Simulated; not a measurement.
Computed with DFT PBE, scalar-relativistic, plane waves, PAW. All cells share a 420 eV cutoff and Γ-centred k meshes spaced at most about 0.3 Å⁻¹ (2π included). No spin polarisation.

Each guess is relaxed in cell and atoms at zero pressure, on a coarse mesh first where it starts far from rest and then on a converged one. The steps can't lower the symmetry of the start, but it can rise. Energies are static (0 K, no zero-point motion).

Two unrelaxed guesses for MgCd5S6:

A.

Space group P-3m1 (No. 164). a = 4.035 Å, b = 4.035 Å, c = 19.766 Å, α = 90.00°, β = 90.00°, γ = 120.00°
```tsv
atom	site	symmetry	x	y	z
Mg	1b	-3m.	0.0000	0.0000	0.5000
Cd	1a	-3m.	0.0000	0.0000	0.0000
Cd	2d	3m.	0.3333	0.6667	0.8333
Cd	2d	3m.	0.6667	0.3333	0.6667
S	2d	3m.	0.6667	0.3333	0.9167
S	2c	3m.	0.0000	0.0000	0.7500
S	2d	3m.	0.3333	0.6667	0.5833
```

B.

Space group P-4m2 (No. 115). a = 4.035 Å, b = 4.035 Å, c = 17.117 Å, α = 90.00°, β = 90.00°, γ = 90.00°
```csv
atom,site,symmetry,x,y,z
Mg,1b,-4m2,0.5000,0.5000,0.0000
Cd,2e,2mm.,0.0000,0.0000,0.8333
Cd,2f,2mm.,0.5000,0.5000,0.3333
Cd,1d,-4m2,0.0000,0.0000,0.5000
S,2g,2mm.,0.5000,0.0000,0.0833
S,2g,2mm.,0.0000,0.5000,0.2500
S,2g,2mm.,0.5000,0.0000,0.4167
```

Question: Where do they end, and which end is lower?

Answer: B ends lower, by 117 meV/atom. A: P-3m1 at 23.2 Å³/atom → P-3m1 at 20.3 Å³/atom; B: P-4m2 at 23.2 Å³/atom → P-4m2 at 25.5 Å³/atom. Counting S atoms around Cd and Mg (those within 1.25 times the shortest such distance or 1.15 times the sum of covalent radii, 1.27 where that leaves under three), the end of A has Mg 6, Cd 6 and the end of B has Mg 4, Cd 4. End of A. Conventional cell: a = 3.856 Å, c = 18.907 Å. Mg is surrounded by 6 S at 2.66 Å; Cd on a site of symmetry -3m has 6 S at 2.74 Å; S on its first site has 6 Cd at 2.74 Å; 4 more sites not described. End of B. Conventional cell: a = 4.168 Å, c = 17.620 Å. Mg is surrounded by 4 S at 2.48 Å; Cd on a site of symmetry 2mm is surrounded by 4 S at 2.56–2.57 Å; S on its first site is surrounded by 2 Mg at 2.48 Å and 2 Cd at 2.57 Å; 4 more sites not described.

Ends held by symmetry can be saddle points.
